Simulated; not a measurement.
## La3YN4 (ordering on wurtzite) by several functionals

All numbers come from an electronic-structure code. These are computed values for a non-magnetic cell that may be hypothetical; none is a measurement.

La3YN4, ordered on the wurtzite lattice (Cm) with 8 atoms a cell, relaxed with r2SCAN. It is monoclinic, Cm (No. 8); a = 13.293 Å, b = 4.113 Å, c = 7.170 Å, β = 122.4° in the conventional setting, 20.68 Å³ an atom. Y has 4 N at 2.29–2.37 Å; La has 4 N at 2.42–2.54 Å; N has 1 Y at 2.29 Å and 3 La at 2.42–2.43 Å; N has 1 Y at 2.30 Å and 3 La at 2.43–2.54 Å; La has 4 N at 2.42–2.53 Å; La has 4 N at 2.41–2.50 Å; N has 4 La at 2.41–2.42 Å; N has 2 Y at 2.37 Å and 2 La at 2.50–2.53 Å.

```cif
data_structure
_symmetry_space_group_name_H-M 'P 1'
_symmetry_Int_Tables_number 1
_cell_length_a 6.9788
_cell_length_b 6.9788
_cell_length_c 7.1705
_cell_angle_alpha 121.114
_cell_angle_beta 121.114
_cell_angle_gamma 34.273
_cell_volume 165.43
loop_
_atom_site_label
_atom_site_type_symbol
_atom_site_fract_x
_atom_site_fract_y
_atom_site_fract_z
_atom_site_occupancy
Y1 Y 0.01224 0.01224 0.35103 1
La1 La 0.27226 0.27226 0.93816 1
N1 N 0.80781 0.80781 0.14355 1
N2 N 0.04620 0.04620 0.70150 1
La2 La 0.51473 0.51473 0.84271 1
La3 La 0.76034 0.76034 0.42642 1
N3 N 0.29909 0.29909 0.62978 1
N4 N 0.53733 0.53733 0.21685 1
```

Gaps on the r2SCAN cell, each the least over its mesh and the special points:

| level | k mesh | gap (eV) | kind | edges | least direct gap (eV) | rough cost |
| --- | --- | --- | --- | --- | --- | --- |
| PBE+SOC | 6×6×4 | 1.51 | indirect | (1/6, -0.432, 0.234) → Γ | 1.77 | 6 core-minutes |
| r2SCAN | 6×6×4 | 1.88 | indirect | (1/6, -0.432, 0.234) → Γ | 2.10 | 90 core-seconds |
| HSE06 | 4×4×4 | 2.58 | indirect | (1/6, -0.432, 0.234) → Γ | 2.84 | 19 core-minutes |
| PBE0 | 4×4×4 | 3.26 | indirect | L₂ → Γ | 3.53 | 18 core-minutes |

Wave cutoffs: 420 eV, 500 eV (r2SCAN).
Points off the special ones are mesh points or PBE's searched band edges, reused at the other levels. PBE's own run along the path (1.55 eV) came before the search for the edges and missed one, so it isn't listed.
Costs come from shared machines and give only the order. The runs had 4 threads of Arm Neoverse V2, on a shared host.

With HSE06 the valence top lies at k = (1/6, -0.432, 0.234) and the conduction bottom at Γ, 2.58 eV higher; the smallest vertical gap, at Γ, is 2.84 eV.

Among these functionals the gap stays indirect.

Only the levels marked +SOC include spin-orbit coupling.

Coordinates of k points refer to the reciprocal vectors of the primitive cell of the runs.
